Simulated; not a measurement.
Computed with DFT PBE, scalar-relativistic, plane waves, PAW, and for the lanthanide a 4f-in-core norm-conserving potential. Settings: cutoff 690 eV, Γ-centred meshes spaced at most about 0.3 Å⁻¹, and about 0.25 Å⁻¹ or finer for metals (2π included), Gaussian smearing. No spin polarisation.

Each guess is relaxed in cell and atoms at zero pressure, on a coarse mesh first where it starts far from rest and then on a converged one. The steps can't lower the symmetry of the start, but it can rise. Energies are static (0 K, no zero-point motion).

Two unrelaxed guesses for Tm2I3:

A.

```xyz
5
Lattice="4.7454 0.0000 0.0000 0.0000 4.7454 0.0000 0.0000 0.0000 8.7887" Properties=species:S:1:pos:R:3 pbc="T T T"
Tm    0.0000    0.0000    0.0000
Tm    2.3727    2.3727    0.0000
I     2.3727    2.3727    6.7511
I     2.3727    2.3727    2.0376
I     2.3727    2.3727    4.3943
```

B.

```xyz
5
Lattice="5.1502 0.0000 0.0000 0.0000 5.1502 0.0000 0.0000 0.0000 5.1502" Properties=species:S:1:pos:R:3 pbc="T T T"
Tm    2.5751    2.5751    2.5751
Tm    0.0000    0.0000    0.0000
I     0.0000    2.5751    2.5751
I     2.5751    0.0000    2.5751
I     2.5751    2.5751    0.0000
```

Task: Do they relax into the same structure? If not, which is lower?

Result: No. B ends lower, by 0.38 eV/atom. A: P4/mmm at 39.6 Å³/atom → P4/mmm at 57.2 Å³/atom; B: Pm-3m at 27.3 Å³/atom → Pm-3m at 41.4 Å³/atom. Counting I atoms around Tm (those within 1.25 times the shortest such distance or 1.15 times the sum of covalent radii, 1.27 where that leaves under three; the shortest distance is added where it exceeds 1.18 times the sum of covalent radii; a slash parts the counts of unlike sites), the end of A has Tm 2/8 from 4.2 Å and the end of B has Tm 6/12 from 4.2 Å. End of A. Conventional cell: a = 4.516 Å, c = 14.027 Å. Tm on its first site is surrounded by 4 Tm at 3.19 Å; around Tm on its second site lie 2 I at 2.79 Å and 4 Tm at 3.19 Å; I on a site of symmetry 4mm is surrounded by 1 Tm at 2.79 Å, 1 I at 4.22 Å and 4 Tm at 4.24 Å; 1 more site not described. End of B. Conventional cell: a = 5.915 Å. Tm on its first site has 12 I at 4.18 Å; Tm on its second site is surrounded by 6 I at 2.96 Å; I is surrounded by 2 Tm at 2.96 Å, 4 Tm at 4.18 Å and 8 I at 4.18 Å.

Ends held by symmetry can be saddle points. Neither end is the lowest form computed: that has space group P6/mmm (No. 191) and lies 83 meV/atom below the better end. No dispersion correction is applied, so the spacing and binding between layers, chains or molecules are poorly described (P4/mmm), and this can change margins and order among such cells. Spin–orbit coupling, which can matter for I, is left out. In Pm-3m, P4/mmm an odd number of valence electrons (the lanthanide is held trivalent, its 4f shell in the core) allows no gap without spin; another valence of the lanthanide, a larger cell or a magnetic state could open one. Some types were kept out of the candidates beforehand, so the set may lack a known form.

The lanthanide is trivalent by construction, without f bands, f moments or other valences.
